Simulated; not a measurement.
**Structure optimisation: rhenium, diamond**

These are results of an electronic-structure code, DFT, RPBE, plane waves (420 eV) with PAW, scalar-relativistic, not measurements. The PAW files were generated under PBE, with cores re-solved for the functional.

k-point mesh 10×10×10, Fermi-Dirac smearing 0.1 eV, no spin polarisation. Cell and atoms relax.

Starting structure:

```yaml
crystal:
  lattice:
    - [0.0, 2.7082441576, 2.7082441576]
    - [2.7082441576, 0.0, 2.7082441576]
    - [2.7082441576, 2.7082441576, 0.0]
  atoms:
    - { symbol: Re, position: [0.125, 0.125, 0.125] }
    - { symbol: Re, position: [0.875, 0.875, 0.875] }
hamiltonian:
  xc: rpbe
  pseudopotentials:
    kind: paw
    paw:
      Re: "pseudopotentials/Re.paw"
basis:
  ecutwfc: 420
  fft_grid_basis: typed
kpoints:
  mp_grid: { grid: [10, 10, 10], shift: [0, 0, 0] }
magnetization:
  spin_polarized: false
scf:
  occupations: { method: fermi_dirac, width: 0.1 }
relax:
  max_steps: 60
  f_tol: 0.01
  cell: {}
```

Task: What cell does the relaxation end in?

Result: Fd-3m with a = 5.678 Å; 22.88 Å³ per atom against 19.86 at the start (15.2 %).

Task: How much energy does the relaxation gain?

Result: 271.0 meV per atom.

Run time: the RPBE relaxation behind this (2 atoms in its input) needed 4.8 s (wall time) on 2 threads (processor not recorded). The program was a development build.
